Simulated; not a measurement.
Method: DFT PBE, scalar-relativistic, plane waves, PAW. Settings: cutoff 420 eV, Γ-centred meshes spaced at most about 0.3 Å⁻¹, and about 0.25 Å⁻¹ or finer for metals (2π included), Gaussian smearing. No spin polarisation.

All energies are static (0 K, no zero-point motion).

Compare these two cells of La2OF2, each relaxed at this level.

1.

```
La O F
1.0
    -1.75401    1.75401    6.71968
     1.75401   -1.75401    6.71968
     1.75401    1.75401   -6.71968
La O F
2 1 2
Direct
  0.61644 0.61644 0.00000
  0.38356 0.38356 0.00000
  0.00000 0.00000 0.00000
  0.25000 0.75000 0.50000
  0.75000 0.25000 0.50000
```

2.

```
La O F
1.0
     3.64753    0.00000    0.00000
    -1.82377    3.15886    0.00000
     0.00000    0.00000   17.11981
La O F
4 2 4
Direct
  0.00000 0.00000 0.65895
  0.00000 0.00000 0.34105
  0.00000 0.00000 0.15895
  0.00000 0.00000 0.84105
  0.66667 0.33333 0.75000
  0.33333 0.66667 0.25000
  0.66667 0.33333 0.08146
  0.33333 0.66667 0.91854
  0.33333 0.66667 0.58146
  0.66667 0.33333 0.41854
```

Question: Which would you expect to be lower, and how large is the difference?

Answer: Cell 2 is lower, by 289 meV/atom. Cell 1 has space group I4/mmm (No. 139), 16.5 Å³/atom and no gap on its mesh; cell 2 has space group P6_3/mmc (No. 194), 19.7 Å³/atom and no gap. Counting F or O atoms around La (for each partner element, those within 1.25 times its shortest distance or 1.15 times the sum of covalent radii, where it is the nearest in units of that sum or under 1.3; a plus sign parts groups by distance over the sum of covalent radii), cell 1 has La 4+4 and cell 2 has La 6. Both come from invented guesses. The lowest form computed isn't among them: it has space group P-3m1 (No. 164), 17.0 Å³/atom and lies 225 meV/atom below the best shown.

Cells relaxed within their symmetry can be saddle points. Some types were kept out of the candidates beforehand, so the set may lack a known form.
